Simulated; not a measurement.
## Two states of EuSe

```
Eu Se
1.0
     6.06162    3.03081    3.03081
     3.03081    6.06162    3.03081
     3.03081    3.03081    6.06162
Eu Se
2 2
Direct
  0.00000 0.00000 0.00000
  0.50000 0.50000 0.50000
  0.25000 0.25000 0.25000
  0.75000 0.75000 0.75000
```

Level: r2SCAN; 500 eV; 6×6×6 Γ-centred mesh; fermi-dirac occupations (width 0.1 eV); the program, fixed geometry.

State A: Eu1 up, Eu2 down (collinear spin). State B: Eu1 up, Eu2 up (collinear spin).

**Question.** Compare the two self-consistent states.

**Answer.** State B is lower by 10.4 meV an atom at zero smearing; in free energy at this smearing B lies -8.4 meV an atom from A.

```csv
state,free energy (meV/atom),largest moment in a small sphere (μB),net moment (μB/cell),gap on mesh (eV),pressure (GPa),largest force (eV/Å)
A,8.4,6.80,0.00,metal,1.5,0.00
B,0.0,6.81,13.96,metal,1.4,0.00
```

Origin: a known structure type with other elements, at an estimated volume, so it need not be a known compound. Caveats: f shells without a U or exact exchange are poorly placed.

Timing: of two timed runs behind this (inputs of 4 atoms), the shorter took 2.2 min of wall time and the longer 2.5 min, on one thread (processor not recorded). The program was a development build.
